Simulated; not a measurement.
All numbers below come from DFT PBE, scalar-relativistic, plane waves, PAW. All cells share a 420 eV cutoff and Γ-centred k meshes spaced at most about 0.3 Å⁻¹ (about 0.25 or finer for metals, 2π included). No spin polarisation in the final relaxations.

Temperature and zero-point effects are left out.

Two forms of BiTe3O2 were relaxed alike.

A.

```yaml
crystal:
  lattice:
    - [5.12201, 0.00000, 0.00000]
    - [-2.56100, 4.43579, 0.00000]
    - [0.00000, 0.00000, 10.45907]
  atoms:
    - { symbol: Bi, position: [0.66667, 0.33333, 0.00000] }
    - { symbol: Te, position: [0.33333, 0.66667, 0.00000] }
    - { symbol: Te, position: [0.00000, 0.00000, 0.63488] }
    - { symbol: Te, position: [0.00000, 0.00000, 0.36512] }
    - { symbol: O, position: [0.00000, 0.00000, 0.18595] }
    - { symbol: O, position: [0.00000, 0.00000, 0.81405] }
```

B.

```yaml
crystal:
  lattice:
    - [7.17013, 0.00000, 0.00000]
    - [-3.58506, 6.20951, 0.00000]
    - [0.00000, 0.00000, 2.99338]
  atoms:
    - { symbol: Bi, position: [0.00000, 0.00000, 0.50000] }
    - { symbol: Te, position: [0.50000, 0.50000, 0.00000] }
    - { symbol: Te, position: [0.50000, 0.00000, 0.00000] }
    - { symbol: Te, position: [0.00000, 0.50000, 0.00000] }
    - { symbol: O, position: [0.33333, 0.66667, 0.50000] }
    - { symbol: O, position: [0.66667, 0.33333, 0.50000] }
```

Question: Which would you expect to be lower, and how large is the difference?

Answer: A is lower, by 52 meV/atom. A has space group P-6m2 (No. 187), 39.6 Å³/atom and no gap on its mesh; B has space group P6/mmm (No. 191), 22.2 Å³/atom and no gap. Counting O or Te atoms around Bi (for each partner element, those within 1.25 times its shortest distance or 1.15 times the sum of covalent radii, where it is the nearest in units of that sum or under 1.3; the shortest distance is added where it exceeds 1.18 times the sum of covalent radii), A has Bi 3 and B has Bi 12 from 3.9 Å. A holds Te–Te pairs (shortest 2.82 Å); B holds Te–Te chains (shortest 2.99 Å). The lower one is the more open, so pressure narrows the difference. Even the lower one lies +0.18 eV/atom against the reference forms of the elements (uncorrected), so neither is stable at this level. In A, around Bi lie 3 Te at 2.96 Å and 6 O at 3.54 Å; Te on a site of symmetry -6m2 has 3 Bi at 2.96 Å and 6 O at 3.54 Å; O has 1 Te at 1.87 Å, 3 Bi at 3.54 Å and 3 Te at 3.54 Å; 1 more site not described. In B, Bi is surrounded by 2 Bi at 2.99 Å; Te has 4 O at 2.55 Å and 2 Te at 2.99 Å; O is surrounded by 6 Te at 2.55 Å and 2 O at 2.99 Å. Both come from invented guesses. A third cell relaxed alike, in P6/mmm, lies 0.35 eV/atom below the lower of the two.

Weakly bound directions are ill-defined at this level, which has no dispersion term (P-6m2), and this can change margins and order among such cells. These runs have no spin–orbit coupling, which can matter for Bi and Te. In P-6m2, P6/mmm an odd number of electrons in the primitive cell allows no gap without spin; a larger cell or a magnetic state could open one. A magnetic state wasn't ruled out in cells without spin, among them P-6m2, P6/mmm. Cells relaxed within their symmetry can be saddle points.

Run times: 3 of the runs behind this (PBE cell relaxation; inputs of 6 atoms) took 3.9 to 12 min of wall time each, on one thread of Intel Xeon at 2.5 GHz (Skylake/Cascade Lake). Launch command: `dft run input.yaml --threads 1 --pin off --max-ram 2560MiB --backend cpu --events-out ev --progress --plain --runs-dir out`. The hosts were shared, and the program was a development build.
